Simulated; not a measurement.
# AlCl3: from the start to rest

Aim: in AlCl3, a structure type of another compound, with these elements put in, relax cell and atoms at 5 GPa, then read levels, charges and fields where it ends.

Program: an electronic-structure code. Level of theory: DFT, PBE, no spin polarisation, plane waves, PAW. These are calculated values, not measurements.

**1. The structure**

It takes space group C2/m (No. 12, monoclinic). Conventional cell: a = 6.101 Å, b = 10.686 Å, c = 6.089 Å, α = 90.00°, β = 108.99°, γ = 90.00°. Al (site symmetry 2) is surrounded by 6 Cl at 2.43 to 2.45 Å. Around Cl (site symmetry m) lie 2 Al at 2.45 Å. Cl (site symmetry 1) is surrounded by 2 Al at 2.43 to 2.44 Å.

Coordinates:

```
Al Cl
1.0
     6.10058    0.00000    0.00000
     3.05029   -5.34283    0.00000
     1.98127    0.00000   -5.75727
Al Cl
2 6
Direct
  0.16660 0.66680 0.00000
  0.83340 0.33320 0.00000
  0.23090 0.00000 0.75380
  0.76910 0.00000 0.24620
  0.92800 0.65080 0.75790
  0.42120 0.65080 0.24210
  0.07200 0.34920 0.24210
  0.57880 0.34920 0.75790
```

It starts from an earlier solution of the starting cell (checkpoint.read).

**2. The walk to rest**

Contents of input.yaml:

```yaml
crystal:
  lattice:
    - [6.100579, 0.0, 0.0]
    - [3.05029, -5.342826, 0.0]
    - [1.981266, 0.0, -5.757273]
  atoms:
    - { symbol: Al, position: [0.1666, 0.6668, 0.0] }
    - { symbol: Al, position: [0.8334, 0.3332, 0.0] }
    - { symbol: Cl, position: [0.2309, 0.0, 0.7538] }
    - { symbol: Cl, position: [0.7691, 0.0, 0.2462] }
    - { symbol: Cl, position: [0.928, 0.6508, 0.7579] }
    - { symbol: Cl, position: [0.4212, 0.6508, 0.2421] }
    - { symbol: Cl, position: [0.072, 0.3492, 0.2421] }
    - { symbol: Cl, position: [0.5788, 0.3492, 0.7579] }
  symmetry: { tolerance: 0.0003 }
kpoints:
  mp_grid: { grid: [4, 4, 4], shift: [0, 0, 0] }
magnetization:
  spin_polarized: false
scf:
  occupations: { method: fermi_dirac }
  lower_state_search: "off"
hamiltonian:
  pseudopotentials: { kind: paw }
  xc: pbe
basis:
  ecutwfc: 420
  fft_grid_basis: typed
relax:
  max_steps: 80
  cell: { p_target: 5.0 }
output:
  forces: true
  stress: true
  eigenvalues: true
  bader: true
  populations: true
  elf: true
  write_potential: true
  volumetric_format: npy
  dos:
    e_range: [-12, 8]
    de: 0.05
    projected: { site_lists: { Al: [Al], Cl: [Cl] } }
checkpoint:
  read: saved_state
```

The run is started by

```console
> dft run input.yaml --threads 2 --pin off --max-ram 3584MiB --backend cpu --events-out ev --progress --plain --runs-dir out
```

What it wrote, cut to the lines that bear on the results:

```text
Warning: checkpoint.read: basis.xc_grid differs: saved 1, current 2 (points along each axis for each point of the dense box; where the key is left out runs that use forces, runs that use the stress, dielectric runs by a finite field, finite-displacement phonons, runs of [...]
Warning: RAYON_NUM_THREADS=2 ignored (pool sized by the plan → 2); use --threads N
[...]
Pseudopotentials: kind: paw
Pseudopotential: Al, paw, valence charge 3, recommended cutoff 420 eV (normal), Al.paw
Pseudopotential: Cl, paw, valence charge 7, recommended cutoff 420 eV (normal), Cl.paw
Functional definition: PBE
[...]
Crystal: 8 atoms, lattice volume = 187.654 Å³
Basis set: ecut = 420 eV, 3671 PW (Γ), exchange–correlation on 90×90×90 points (8 copies of the dense FFT grid, shifted against one another)
Bands: 32, of which v1, the nominal top of the filled ones, is band 24 counted from 1 (23 counted from 0)
Symmetry: 4 space group operations
Space group: C2/m (ITA 12), of the structure as read, at distance tolerance 1.7e-3 Å
k-points: 24 of 64
[...]
SCF iter   1: F=—  HF=-7563.510689 eV  |F-HF|=—  |Δ(HF+E_count)|=         —  Δρ=2.10e-4  dr2=6.09e-5  ethr=1.24e-6  ⟨swp⟩=3.0  Hψ=5982  notcnv=0
[...]
relax step   1: F+E_penalty+E_count = -7563.51109122 eV  Δ(F+E_penalty+E_count) = +0.000e0 eV  max|allowed force component| = 1.032e0 eV/Å  Δτ_max = 0.0000 Å  P = -4.630 GPa  Ω = 187.654 Å³  (4 SCF iters, dr2 threshold 1.00e-7 eV, accepted)
[...]
relax step   3: F+E_penalty+E_count = -7563.69105486 eV  Δ(F+E_penalty+E_count) = +4.113e-2 eV  max|allowed force component| = 2.115e-1 eV/Å  Δτ_max = 0.0390 Å  P = +5.555 GPa  Ω = 162.099 Å³  energy of the carried Pulay correction = +1.871e-3 eV  (5 SCF iters, dr2 threshold 8.00e-7 eV, accepted)
[...]
relax step   4: F+E_penalty+E_count = -7563.65950171 eV  Δ(F+E_penalty+E_count) = +3.155e-2 eV  max|allowed force component| = 2.024e-2 eV/Å  Δτ_max = 0.0264 Å  P = +5.097 GPa  Ω = 160.724 Å³  energy of the carried Pulay correction = +1.980e-3 eV  (5 SCF iters, dr2 threshold 8.00e-7 eV, accepted)
[...]
SCF iter   1: F=—  HF=-7563.672117 eV  |F-HF|=—  |Δ(HF+E_count)|=         —  Δρ=2.45e-4  dr2=9.23e-5  ethr=2.06e-7  ⟨swp⟩=3.0  Hψ=4545  notcnv=0
[...]
```

**3. The log goes on: semilocal partner**

The log, continued:

```text
SCF iter   2: F=—  HF=-7563.672106 eV  |F-HF|=—  |Δ(HF+E_count)|=   1.18e-5  Δρ=1.25e-4  dr2=2.10e-5  ethr=1.92e-7  ⟨swp⟩=2.0  Hψ=1177  notcnv=0
SCF iter   3: F=—  HF=-7563.672102 eV  |F-HF|=—  |Δ(HF+E_count)|=   3.32e-6  Δρ=2.03e-5  dr2=7.97e-7  ethr=4.37e-8  ⟨swp⟩=3.0  Hψ=1428  notcnv=0
SCF iter   4: F=-7563.672103 eV  HF=-7563.672103 eV  |F-HF|=3.92e-8  |Δ(HF+E_count)|=   1.96e-7  Δρ=5.15e-6  dr2=4.82e-8  ethr=2.60e-10  ⟨swp⟩=10.6  Hψ=5630  notcnv=0
SCF 5 converged in 4 iterations: F = -7563.672103 eV  dr2 = 4.82e-8
relax step   5: F+E_penalty+E_count = -7563.67210262 eV  Δ(F+E_penalty+E_count) = -1.260e-2 eV  max|allowed force component| = 1.091e-2 eV/Å  Δτ_max = 0.0032 Å  P = +5.014 GPa  Ω = 161.106 Å³  energy of the carried Pulay correction = +1.949e-3 eV  (4 SCF iters, dr2 threshold 1.25e-7 eV, accepted)
Crystal: 8 atoms, lattice volume = 161.136 Å³
Basis set: ecut = 420 eV, 3183 PW (Γ), exchange–correlation on 90×90×90 points (8 copies of the dense FFT grid, shifted against one another)
iter 1 solved again at ethr=3.95e-8 eV; its pass at ethr=3.10e-3 eV (dr2=1.90e-5 eV) is discarded
SCF iter   1: F=—  HF=-7563.673082 eV  |F-HF|=—  |Δ(HF+E_count)|=         —  Δρ=1.08e-4  dr2=1.55e-5  ethr=3.95e-8  ⟨swp⟩=3.0  Hψ=4539  notcnv=0
SCF iter   2: F=—  HF=-7563.673087 eV  |F-HF|=—  |Δ(HF+E_count)|=   4.67e-6  Δρ=5.46e-5  dr2=3.29e-6  ethr=3.23e-8  ⟨swp⟩=2.6  Hψ=1195  notcnv=0
SCF iter   3: F=—  HF=-7563.673114 eV  |F-HF|=—  |Δ(HF+E_count)|=   2.74e-5  Δρ=1.09e-5  dr2=2.15e-7  ethr=6.86e-9  ⟨swp⟩=2.8  Hψ=1378  notcnv=0
SCF iter   4: F=—  HF=-7563.673114 eV  |F-HF|=—  |Δ(HF+E_count)|=   3.24e-8  Δρ=2.03e-6  dr2=9.34e-9  ethr=4.48e-10  ⟨swp⟩=2.8  Hψ=1345  notcnv=0
SCF iter   5: F=-7563.673114 eV  HF=-7563.673114 eV  |F-HF|=1.20e-10  |Δ(HF+E_count)|=   4.74e-9  Δρ=5.40e-7  dr2=7.01e-10  ethr=1.55e-11  ⟨swp⟩=8.0  Hψ=4528  notcnv=0
SCF 6 converged in 5 iterations: F = -7563.673114 eV  dr2 = 7.01e-10
relax step   6: F+E_penalty+E_count = -7563.67311418 eV  Δ(F+E_penalty+E_count) = -1.012e-3 eV  max|allowed force component| = 3.700e-3 eV/Å  Δτ_max = 0.0017 Å  P = +5.000 GPa  Ω = 161.136 Å³  energy of the carried Pulay correction = +1.947e-3 eV  (5 SCF iters, dr2 threshold 7.43e-9 eV, accepted)
Basis set: ecut = 420 eV, 3183 PW (Γ), exchange–correlation on 80×80×80 points (8 copies of the dense FFT grid, shifted against one another)
Initial wavefunctions: pseudopotential atomic-orbital guess (no wavefunctions were taken with the density)
iter 1 solved again at ethr=1.65e-6 eV; its pass at ethr=3.10e-3 eV (dr2=7.94e-4 eV) is discarded
SCF iter   1: F=—  HF=-7563.672204 eV  |F-HF|=—  |Δ(HF+E_count)|=         —  Δρ=4.26e-5  dr2=3.33e-7  ethr=1.65e-6  ⟨swp⟩=3.2  Hψ=6173  notcnv=0
eigensolver tolerance schedule: the retry pair's looser diagonalisation over-reported the residual by 2385.73 of it (diagonalisation noise at an unbounded share of the residual, at the tolerance the schedule requests for it); recorded, not acted on — ethr = c·dr2/N_el stays at c = 1.0e-1
preconditioner: auto → Resta (q_TF=auto, 2.230 Å⁻¹)  ε∞=3.5  [insulator: Δε(μ)=4.890 eV  Ē_g=12.765 eV  σ=0.100 eV  W_gap=1.00  n_scr=26 (ndim 8)  ℏωp=20.3 eV  f_vac=0.013  D(μ)=0.00/eV (n_scr^D=0)  ε∞_Penn≈3.5]
SCF iter   2: F=—  HF=-7563.672179 eV  |F-HF|=—  |Δ(HF+E_count)|=   2.49e-5  Δρ=2.21e-5  dr2=7.63e-8  ethr=6.93e-10  ⟨swp⟩=2.6  Hψ=1493  notcnv=0
SCF iter   3: F=—  HF=-7563.672179 eV  |F-HF|=—  |Δ(HF+E_count)|=   8.07e-7  Δρ=4.27e-6  dr2=4.02e-9  ethr=1.59e-10  ⟨swp⟩=2.1  Hψ=1314  notcnv=0
SCF iter   4: F=—  HF=-7563.672179 eV  |F-HF|=—  |Δ(HF+E_count)|=   2.93e-8  Δρ=4.37e-7  dr2=1.51e-10  ethr=8.38e-12  ⟨swp⟩=2.0  Hψ=1332  notcnv=0
SCF iter   5: F=-7563.672179 eV  HF=-7563.672179 eV  |F-HF|=9.09e-13  |Δ(HF+E_count)|=  1.03e-10  Δρ=6.17e-8  dr2=8.57e-12  ethr=1.00e-12  ⟨swp⟩=8.3  Hψ=4223  notcnv=0
SCF 7 converged in 5 iterations: F = -7563.672179 eV  dr2 = 8.57e-12
relax step   7: F+E_penalty+E_count = -7563.67217948 eV  Δ(F+E_penalty+E_count) = +9.347e-4 eV  max|allowed force component| = 3.697e-3 eV/Å  Δτ_max = 0.0000 Å  P = +4.989 GPa  Ω = 161.136 Å³  stress off target by 2.00e-2 GPa  SCF on the basis re-selected at this cell (its energy is not comparable with the rows above)  (5 SCF iters)
basis re-selected at this cell: Δ(F+E_penalty+E_count) = +9.347e-4 eV, ΔP = -0.010 GPa vs the last step (what re-selecting the basis moved, of the pressure what is left beyond the Pulay correction that the steps carried, after the strain that the cell walked since its last selection, with what the two solves' SCF thresholds leave and, on support functions, any second-order correction that the steps lacked; it is no measure of the basis error at this ecutwfc). The dense FFT grid was sized anew with the basis: this SCF ran on 40×40×40 points, the steps before it on 45×45×45, so part of this shift can come from that change (see relax.cell in the input reference). This SCF's stress stands 2.00e-2 GPa from its target on what of the cell is left free (relax.cell.stress_tol is 5.00e-2 GPa) and its largest allowed force component is 3.70e-3 eV/Å (relax.f_tol is 1.00e-2 eV/Å): within both
SCF converged after 5 iterations
Free energy (F): -7563.672179 eV
Harris-Foulkes:  -7563.672179 eV  (|F-HF|=9.09e-13)
Internal energy: -7563.672179 eV  (E = F + TS)
E sigma→0 (E₀):  -7563.672179 eV
Fermi energy:    5.834722 eV
--- Per-component energies (eV) ---
  E_band       = -88.041233
  E_kinetic    = 1025.193072
  E_local      = -1370.253510  (includes V_loc(G=0)·N_el)
  E_nonlocal   = 189.345352
  E_hartree    = 425.807603
  E_xc         = -726.638213
  E_vxc        = -796.270386  (∫ρ·V_xc dr)
  E_paw        = -4889.740736  (= ΣΔE_a)
  E_vpaw       = 12.328458  (= ΣTr[D̂ρ^β])
  E_aug_tail   = 0.000541  (compensation charges beyond the density's cutoff)
  E_ewald      = -2217.386288
  E_smearing   = -0.000000  (= −TS)
  E_closure    = 0.000000  (closes the sum)
  Σ components = -7563.672179   (vs F -7563.672179, Δ=0.00e0)
--- Forces (eV/Å), atoms counted from 1 ---
  atom   1  Al     0.00000000    -0.00369714     0.00000000
  atom   2  Al    -0.00000000     0.00369714    -0.00000000
  atom   3  Cl     0.00052641     0.00000000    -0.00097182
  atom   4  Cl    -0.00052641    -0.00000000     0.00097182
  atom   5  Cl    -0.00261060     0.00111417     0.00026749
  atom   6  Cl     0.00261060     0.00111417    -0.00026749
  atom   7  Cl     0.00261060    -0.00111417    -0.00026749
  atom   8  Cl    -0.00261060    -0.00111417     0.00026749
  max |Σ_I F_I| component: 1.73e-18 eV/Å
--- Stress (GPa, compression-positive) ---
        4.997439       0.000000      -0.010616
        0.000000       4.984177      -0.000000
       -0.010613      -0.000000       4.986486
  P = ⅓ Tr σ = 4.9894 GPa (49.894 kbar)
--- Band table (eV; the first three rows and the last of 24) ---
  k-point 0: bands = ["-11.8795", "-10.4906", "-10.3168", "-10.3050", "-10.0614", "-10.0552", "-2.4137", "-1.8008", "-0.7129", "-0.6187", "-0.2485", "-0.0968", "0.1450", "0.8953", "1.3556", "1.7874", "1.9474", "1.9834", "2.1638", "2.7729", "2.8902", "3.0765", "3.0913", "3.2383", "8.8002", "8.8283", "10.2904", "11.1842", "11.4399", "11.9761", "12.4217", "12.8125"]
  k-point 1: bands = ["-11.7816", "-10.6453", "-10.3153", "-10.3072", "-10.0636", "-10.0526", "-2.4172", "-1.3930", "-0.5793", "-0.5573", "-0.5190", "0.0039", "0.0725", "0.8890", "1.3818", "1.8402", "1.8800", "2.0798", "2.1274", "2.5570", "2.8590", "2.8608", "3.0271", "3.0505", "8.7956", "9.2972", "10.3773", "11.2566", "11.3251", "12.2403", "12.3274", "12.7307"]
  k-point 2: bands = ["-11.6515", "-10.8302", "-10.3137", "-10.3102", "-10.0660", "-10.0491", "-2.4094", "-0.8523", "-0.7588", "-0.5048", "-0.3428", "-0.1494", "0.1763", "1.0379", "1.1966", "1.6185", "1.8100", "2.0110", "2.0306", "2.3178", "2.8767", "2.9447", "2.9555", "2.9608", "8.8327", "9.6966", "10.5258", "11.1321", "11.4724", "12.0871", "12.1018", "12.8689"]
  k-point 23: bands = ["-11.2438", "-10.9300", "-10.5897", "-10.4895", "-10.1024", "-10.0158", "-1.8361", "-1.3720", "-0.8388", "-0.6604", "-0.0547", "0.1713", "0.4768", "1.0519", "1.1194", "1.6790", "1.8815", "2.0258", "2.1455", "2.3347", "2.6134", "2.6397", "3.0042", "3.0431", "8.8272", "8.9441", "10.9607", "11.0463", "11.4009", "11.7277", "11.8696", "11.9824"]
--- Relaxed structure (6 steps of the walk, 6 accepted, 1 SCFs on fresh bases) ---
  F+E_penalty+E_count = -7563.67217948 eV   max|allowed force component| = 3.697e-3 eV/Å   (the final SCF, on the basis selected at the relaxed cell)
  cell:  # Å, volume = 161.1365 Å³
    - [5.812874495501017, 2.719943760048663e-7, -0.014378839961425258]
    - [2.9064374830693387, -5.029070119038932, -0.00718941998071263]
    - [1.901398786456917, 8.896971315290702e-8, -5.516778895526681]
  atoms:
    - { symbol: Al, position: [0.16646955803941652, 0.6670608839211667, 2.168404344971009e-19] }
    - { symbol: Al, position: [0.8335304419605835, 0.33293911607883303, 4.336808689942018e-19] }
    - { symbol: Cl, position: [0.22814702595668443, 1.0255626720405726e-19, 0.7573028590778809] }
    - { symbol: Cl, position: [0.7718529740433153, -1.2285052387322866e-19, 0.24269714092211916] }
    - { symbol: Cl, position: [0.927454847151542, 0.651112818724925, 0.7614452238624827] }
    - { symbol: Cl, position: [0.4214323341235326, 0.6511128187249251, 0.23855477613751733] }
    - { symbol: Cl, position: [0.0725451528484576, 0.348887181275075, 0.23855477613751733] }
    - { symbol: Cl, position: [0.5785676658764671, 0.348887181275075, 0.7614452238624826] }
--- Löwdin populations: 8 sites ---
  site symbol       q [e]
     0     Al      2.2164
     1     Al      2.2164
     2     Cl      7.1956
     3     Cl      7.1956
     4     Cl      7.1933
     5     Cl      7.1933
     6     Cl      7.1933
     7     Cl      7.1933
  spilling = 0.008397 (of n_electrons = 48.000000)
--- Bader charges: 8 sites ---
  site symbol  charge [e]  shift [e]
     0     Al      2.4131     0.0006
     1     Al      2.4131     0.0006
     2     Cl     -0.8031     0.0002
     3     Cl     -0.8031     0.0002
     4     Cl     -0.8050     0.0002
     5     Cl     -0.8050     0.0002
     6     Cl     -0.8050     0.0002
     7     Cl     -0.8050     0.0002
  estimated error of the sums over rays = 3.2e-4 e
```

Run time: 78 s. Hardware: 2 threads of Intel Xeon Platinum 8375C at 2.90GHz (Ice Lake), shared host; peak memory 0.57 GiB.

The steps of the relaxation:

```
step  energy from step 1 (eV/cell)  largest force component (eV/Å)  pressure (GPa)  volume (Å³)
   1                        0.0000                          1.0323           -4.63       187.65
   2                       -0.2211                          0.2394            3.09       163.93
   3                       -0.1800                          0.2115            5.55       162.10
   4                       -0.1484                          0.0202            5.10       160.72
   5                       -0.1610                          0.0109            5.01       161.11
   6                       -0.1620                          0.0037            5.00       161.14
   7                       -0.1611                          0.0037            4.99       161.14
```

Step 1 is the start. Step 7 repeats the geometry before on a plane-wave basis chosen anew for that cell, so the energy can jump there without any move; the table keeps such jumps.

| input's cell | before | after | change |
| --- | --- | --- | --- |
| a (Å) | 6.101 | 5.813 | -4.7 % |
| b (Å) | 6.152 | 5.809 | -5.6 % |
| c (Å) | 6.089 | 5.835 | -4.2 % |
| α (°) | 80.72 | 80.55 | -0.17° |
| β (°) | 71.01 | 70.84 | -0.17° |
| γ (°) | 60.28 | 59.98 | -0.30° |
| volume (Å³/atom) | 23.46 | 20.14 | -14.1 % |

The largest move, 0.02 Å, apart from the change of the cell, is shared by several atoms, Cl3 among them.

With a target pressure of 5 GPa the walk minimises the enthalpy, not the energy.

**4. Density of states**

Counts of states in windows (eV from the Fermi level; tetrahedra), total and projected:

```
from    to  total  Al s  Al p   Cl p
-9.0  -8.0   0.65  0.19  0.00   0.43
-8.0  -7.0   3.22  0.67  0.01   2.23
-7.0  -6.0   4.71  0.03  0.77   3.71
-6.0  -5.0   5.42  0.03  0.59   4.59
-5.0  -4.0   6.94  0.03  0.25   6.51
-4.0  -3.0  10.92  0.02  0.09  10.63
-3.0  -2.0   4.14  0.00  0.02   4.08
-2.0  -1.0   0.00  0.00  0.00   0.00
-1.0   0.0   0.00  0.00  0.00   0.00
 0.0   1.0   0.00  0.00  0.00   0.00
 1.0   2.0   0.00  0.00  0.00   0.00
 2.0   3.0   1.27  0.68  0.03   0.36
 3.0   4.0   2.73  1.46  0.07   0.73
 4.0   5.0   0.62  0.00  0.34   0.06
```

On the mesh the valence top lies at -2.49 eV and the conduction bottom at 2.40 eV on this scale.

**5. How the electrons are shared**

By element, from the tables in the log (a charge is positive for electrons lost): Löwdin charges also hold the electrons that the projection spills.

```
element  atoms  Bader charge (e)  Bader volume (Å³)  Löwdin charge (e)
     Al      2             +2.41                4.2              +0.78
     Cl      6    -0.81 to -0.80       25.3 to 25.8     -0.20 to -0.19
```

Löwdin charges rest on a small set of atomic orbitals that misses 0.8 % of the electrons, so they need not add up to the cell's charge and can differ from Bader's even in sign.

**6. Real-space fields**

Maps in the plane spanned by a and b at height 0.243 along c (axes of the input's cell), one cell: a runs left to right (18 points from zero), b bottom to top (18 points), 60° apart. These are the smooth PAW fields, not the true ones near the nuclei.

Valence density. Ten steps from '0' (0.00 e/Å³) to '9' (1.87 e/Å³), finer at the low end (step k begins (100^(k/10) - 1)/99 of the way up):
```
532233322236898998
643445543224689998
644467776422467887
544578998642235666
444579999964223444
444468956985322334
544457997997433445
765446899997533567
987544578987544578
999753356776544689
979974334455444579
956985322334444468
999996422344444457
789986422356665445
467776422467887644
344554322468999864
322333222368989985
432222211257980997
```

ELF. Ten even steps from '0' (0.01) to '9' (0.91):
```
710011100039995699
720157874004999899
720379999500488999
521489999950025677
211489879984000122
100389834897100000
421169963798300244
875116998898401578
998511689998511689
889840157887511699
637983002444211699
834897100000100389
987998400012221148
899999500256775214
379999500488999720
015787400499989972
100111000399956997
500000000189962698
```

Atoms within 0.2 Å of the plane, in fractions of a and b: Cl at (0.77, 1.00), Cl at (0.42, 0.65), Cl at (0.07, 0.35).

Along short contacts, where the density is least:

```
contact  length (Å)  minimum at (fraction)  density (e/Å³)  ELF
Al1–Cl5       2.306             none clear               –    –
```

```
fraction  Al1–Cl5
     0.2   0.0851
     0.3    0.188
     0.4    0.328
     0.5    0.523
     0.6    0.907
     0.7     1.57
     0.8     1.79
```

(Smooth valence density in e/Å³ at fractions of each contact.)

**7. What came out**

| quantity | value |
| --- | --- |
| moves | 5 |
| largest move | 0.02 Å (Cl) |
| space group (0.01 Å), before / after | C2/m / C2/m |
| cell | a = 5.813 Å, b = 5.809 Å, c = 5.835 Å, α = 80.55°, β = 70.84°, γ = 59.98° |
| volume | 20.14 Å³/atom (-14.1 %) |
| pressure at the end | 4.99 GPa |
| gap (mesh) | 4.89 eV, indirect |
| least direct gap | 5.01 eV |
| Bader charges | Al +2.41, Cl -0.81 to -0.80 e |

What this shows: The volume shrank by 14.1 %, and the largest move of an atom is 0.02 Å apart from the change of the cell. The run held to 4 symmetry operations, so a lower structure without them is not ruled out. It is gapped: 4.89 eV, with the least direct gap at 5.01 eV; within 0.7 eV of the edges the states project mainly on Cl p (98 %) below and Al s (53 %) and Cl p (29 %) above. A semilocal functional usually gives too small a gap. Al loses most charge (+2.41 e on average) and Cl gains most (-0.80 e).
